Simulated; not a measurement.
This Cd₄Te₃Se structure is the end of a relaxation. The cell was found from a structure generator's guess, not taken from experiment.

Computed with DFT PBE, scalar-relativistic, plane waves, PAW. Cutoff 420 eV, Γ-centred mesh, Gaussian smearing, no spin polarisation.

```
CELL_PARAMETERS angstrom
4.60455 0.00000 0.00000
-2.30228 3.98766 0.00000
0.00000 0.00000 15.07150
ATOMIC_POSITIONS crystal
Cd 0.66667 0.33333 0.23933
Cd 0.66667 0.33333 0.75405
Cd 0.33333 0.66667 0.49691
Cd 0.33333 0.66667 0.01109
Te 0.66667 0.33333 0.42998
Te 0.66667 0.33333 0.94400
Te 0.33333 0.66667 0.68695
Se 0.33333 0.66667 0.18942
```

Energies over the elements count from the elements' standard structures at the same level, with no fitted energy shifts.

Task: Find its symmetry and describe it.

Result: P3m1 (No. 156), with Te and Se ordered on wurtzite sites. Conventional cell: a = 4.605 Å, c = 15.072 Å. Cd on its first site is surrounded by 3 Se at 2.76 Å and 1 Te at 2.87 Å; Cd on its second site is surrounded by 4 Te at 2.84–2.86 Å; around Te on its first site lie 4 Cd at 2.84–2.87 Å; Se has 4 Cd at 2.69–2.76 Å; 4 more sites not described.

Task: How far does it lie from the elements in energy?

Result: −0.491 eV/atom. A negative formation energy is needed for stability but isn't enough: competing phases decide.

Task: Is it a metal?

Result: No, the gap on the 12×12×4 mesh is 0.32 eV.

The last run used a 12×12×4 mesh (in the run's order of axes) for its 8-atom cell and Gaussian smearing of 0.02 eV. Spin–orbit coupling, which can matter for Te, is left out. Kohn–Sham gaps at this level usually fall short of measured ones. The missing spin–orbit coupling can work the other way here. The reference forms of Se and Te are held partly by dispersion forces, which this level lacks. Small gaps are read on the mesh alone, and bands can cross between its points. Symmetry constrained the relaxation, so the result can be a saddle point.

Wall-clock times with 8 atoms in the input, where recorded: PBE single point, 16 s; PBE cell relaxation (2 runs), 1.7 to 8.1 min each. They ran on one thread of Intel Xeon Platinum 8488C (Sapphire Rapids). Launch command: `dft run input.yaml --threads 1 --pin off --max-ram 2560MiB --backend cpu --events-out ev --progress --plain --runs-dir out`. The times give a sense of scale, and aren't a controlled comparison. The hosts were shared, and the program was a development build.
